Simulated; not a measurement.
Two states of CoP

```yaml
crystal:
  lattice:
    - [4.90252, 2.45126, 2.45126]
    - [2.45126, 4.90252, 2.45126]
    - [2.45126, 2.45126, 4.90252]
  atoms:
    - { symbol: Co, position: [0.00000, 0.00000, 0.00000] }
    - { symbol: Co, position: [0.50000, 0.50000, 0.50000] }
    - { symbol: P, position: [0.25000, 0.25000, 0.25000] }
    - { symbol: P, position: [0.75000, 0.75000, 0.75000] }
```

Level: PBE, with U_eff = 3.2 eV on Co d (all-electron-ortho-atomic projectors); 420 eV; 6×6×6 Γ-centred mesh; fermi-dirac occupations (width 0.0364 eV); the program, fixed geometry.

State A: Co1 up, Co2 down (collinear spin). State B: Co1 down, Co2 down (collinear spin).

Question: Which state is lower, and how do they differ?

Answer: State B is lower by 46.8 meV an atom at zero smearing.

```csv
state,free energy (meV/atom),largest moment in a small sphere (μB),net moment (μB/cell),gap on mesh (eV),pressure (GPa),largest force (eV/Å)
A,46.8,1.64,0.00,metal,-5.1,0.24
B,0.0,1.80,3.47,metal,-4.0,0.01
```

Origin: a known structure type with other elements, at an estimated volume, so it need not be a known compound. Caveats: the k mesh is coarse if the cell is a metal.

Run times: of two timed runs behind this (inputs of 4 atoms), the shorter needed 3.8 min of wall time and the longer 3.9 min, on one thread of Arm Neoverse V1. Launch command: `dft run input.yaml --threads 1 --pin off --max-ram 2560MiB --backend cpu --events-out ev --progress --plain --runs-dir out`. The hosts were shared, so the times are rough. The program was a development build.
